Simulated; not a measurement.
**A sheet of MoTe$_{2}$ under strain**

A free-standing layer, 3 atoms in a cell of 3.504 × 3.504 Å at 120° (1H type), 3.63 Å between its outer nuclei, the layer of the known bulk crystal. The program: PBE+D3(BJ), PAW, 420 eV, 12×12×1 mesh. It is strained by x per cent equally along both axes, atoms relaxed; y is the tensile stress along x per length. The small cell can't ripple, as a free sheet would under compression.

```
x (%) y (N/m)
 -4.0    -5.16
 -2.0    -2.34
  0.0     0.01
  2.0     2.00
  4.0     3.71
  7.0        ?
```

Task: Fit y = c1 x + c2 x² to the other rows, give the stiffness, and predict the missing row.

Result: Least squares on the rows shown. y = 1.104 x − 0.04515 x². The stiffness C11 + C12 is 100 c1 = 110 N/m, and the parabola would peak at x = 12 %, far outside the rows, so that is no strength. At x = 7.0 the fit asked for gives 5.52 N/m. The run gave -3.33 N/m, so the fit is 8.85 N/m too high, 100 % of the span of the series, against an rms of 0.03 N/m on the fitted rows. The row lies outside the fitted range. With a term in x³ added, a fit to the same known rows predicts 6.01 N/m, no real gain.

In 2 of the 6 runs an atom lies near a switch of its D3 coefficient C6 between reference coordination numbers, so the dispersion energy changes steeply there and can bend the curve.

Cost: 6 runs of about 4.8 core-minutes in all, on Intel Xeon 6975P-C (Granite Rapids) (shared hosts).